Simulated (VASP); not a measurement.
# In2SbAs: relaxation of cell and atoms with LDA

Crystal: In2SbAs.

```
In Sb As
1.0
     0.00000   -3.18509   -3.18509
    -3.18509    0.00000   -3.18509
     3.18509    3.18509   -6.37017
In Sb As
2 1 1
Cartesian
  -1.5925 -1.5925 -4.7776
  1.5925 1.5925 -4.7776
  0.0000 0.0000 -6.3702
  0.0000 0.0000 0.0000
```

The cell comes from a database or a generator and needn't be the stable form of this composition.

| Item | Value |
| --- | --- |
| Program | VASP 6.6.1 |
| Task | relaxation of cell and atoms |
| Functional | LDA |
| Potentials or basis | VASP PAW LDA potentials, release 64 (In_d, Sb, As) |
| Cutoff | 300 eV |
| k mesh | 5 × 5 × 5 |
| Occupations | gaussian, width 0.02 eV |
| Spin | no spin polarisation |
| Further INCAR settings | ALGO = Normal; EDIFF = 1e-06; IBRION = 2; EDIFFG = -0.01; NSW = 60; ISIF = 3 |

```yaml
Relaxed_volume: 30.37 Å³/atom
Relaxed_cell: a = 4.417 Å, b = 4.417 Å, c = 7.628 Å, α = 73.17°, β = 73.17°, γ = 60.00°
Space_group_after_relaxing_to_0.05_Å: R3m (No. 160)
Energy_gained_by_relaxing: 39.9 meV/atom
Ionic_steps: 11
Pressure_after_relaxing: 0.0 GPa
Largest_force_after_relaxing: 0.009 eV/Å
Band_gap_on_the_k_mesh: none (metal or under the smearing width)
```

Forces on the atoms (eV/Å):
```
In  -0.004 -0.004  0.004
In  -0.005 -0.005  0.005
Sb   0.003  0.003 -0.003
As   0.005  0.005 -0.005
```

Step by step:
```
step  energy change (eV)  largest force (eV/Å)  pressure (GPa)  volume (Å³)
   1              0.0000                0.8586           -2.51       129.25
   2             -0.1158                0.6300            0.85       120.02
   3             -0.1158                0.6242            0.91       119.88
   4             -0.1515                0.2212            0.41       120.71
   5             -0.1562                0.2084            0.21       121.13
   6             -0.1586                0.1017           -0.18       121.91
   7             -0.1586                0.1028           -0.13       121.80
   8             -0.1594                0.0316           -0.02       121.53
   9             -0.1595                0.0242            0.01       121.41
  10             -0.1595                0.0112            0.03       121.45
  11             -0.1595                0.0087            0.01       121.49
```

Final structure:
```yaml
crystal:
  lattice:
    - [0.00000, -3.12362, -3.12362]
    - [-3.12362, 0.00000, -3.12362]
    - [3.10930, 3.10930, -6.23292]
  atoms:
    - { symbol: In, position: [0.62986, 0.62986, 0.11041] }
    - { symbol: In, position: [0.12014, 0.12014, 0.63957] }
    - { symbol: Sb, position: [0.50059, 0.50059, 0.49822] }
    - { symbol: As, position: [0.99940, 0.99940, 0.00180] }
```

Levels at points of the mesh, in eV from the Fermi level:
| k point | band 15 | band 16 | band 17 | band 18 | band 19 | band 20 | band 21 | band 22 |
| --- | --- | --- | --- | --- | --- | --- | --- | --- |
| (0.00, 0.00, 0.00) | -1.36 | -0.90 | -0.20 | 0.00 | 0.00 | 0.85 | 3.15 | 3.15 |

It took 2.6 min on 1 thread of Intel(R) Xeon(R) Platinum 8259CL CPU @ 2.50GHz (Skylake/Cascade Lake), with other jobs on the host, peak memory 0.18 GiB.

The run has no spin-orbit coupling, so splittings on Sb are missing.
